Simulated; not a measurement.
A trial cell of Sn3GeTe4, before relaxation:

```cif
data_structure
_symmetry_space_group_name_H-M 'P4/mmm'
_symmetry_Int_Tables_number 123
_cell_length_a 4.4051
_cell_length_b 4.4051
_cell_length_c 12.4594
_cell_angle_alpha 90.000
_cell_angle_beta 90.000
_cell_angle_gamma 90.000
_cell_volume 241.77
loop_
_atom_site_label
_atom_site_type_symbol
_atom_site_symmetry_multiplicity
_atom_site_Wyckoff_symbol
_atom_site_fract_x
_atom_site_fract_y
_atom_site_fract_z
_atom_site_occupancy
Sn1 Sn 1 a 0.00000 0.00000 0.00000 1
Sn2 Sn 2 h 0.50000 0.50000 0.25000 1
Ge1 Ge 1 b 0.00000 0.00000 0.50000 1
Te1 Te 2 g 0.00000 0.00000 0.25000 1
Te2 Te 1 d 0.50000 0.50000 0.50000 1
Te3 Te 1 c 0.50000 0.50000 0.00000 1
```

Theory: DFT PBE, scalar-relativistic, plane waves, PAW. Cutoff 420 eV, Gaussian smearing, Γ-centred meshes. Cell and atoms relax on a converged mesh. In metals the finer mesh still leaves noise of several meV/atom or more. The steps can't lower the symmetry of their start. No spin polarisation.

A guess keeps its type if space group and coordination stay and the shape of the cell changes little (axis ratios within about 15 %, angles within 6°); the volume may change.

Task: Does it keep its structure type, or change into something else?

Result: It keeps its type. The symmetry stays P4/mmm (No. 123). The volume per atom grows by 4.4 %, from 30.2 to 31.6 Å³. The shortest distance goes from 3.11 Å (Ge–Te and Sn–Te) to 3.05 Å (Ge–Te). The ratio c/a of the conventional cell changes by a factor of 1.00. Counting neighbours within 15 % of an atom's shortest distance, the start has Ge 6, Sn 6, Te 6 and the end Ge 6, Sn 6, Te 6.

Formation energies are uncorrected and refer to the elements' standard structures at the same level. The references include grey tin.

Task: At what energy does it end?

Result: −0.22 eV/atom. Whether it is stable depends on the other phases of the system, which aren't compared here.

The last run used an 8×8×4 mesh (in the run's order of axes) for its 8-atom cell and Gaussian smearing of 0.10 eV. Spin–orbit coupling, which can matter for Te, is left out. The reference form of Te is held partly by dispersion forces, which this level lacks. Symmetry constrained the relaxation, so the result can be a saddle point.

Wall times with 8 atoms in the input, where recorded: PBE single point, 25 s; PBE cell relaxation, 8.2 min. They ran on one thread of Intel Xeon at 2.5 GHz (Skylake/Cascade Lake). Launch command: `dft run input.yaml --threads 1 --pin off --max-ram 2560MiB --backend cpu --events-out ev --progress --plain --runs-dir out`. The times give a sense of scale, and aren't a controlled comparison. The hosts were shared, so the times are rough. The program was a development build.
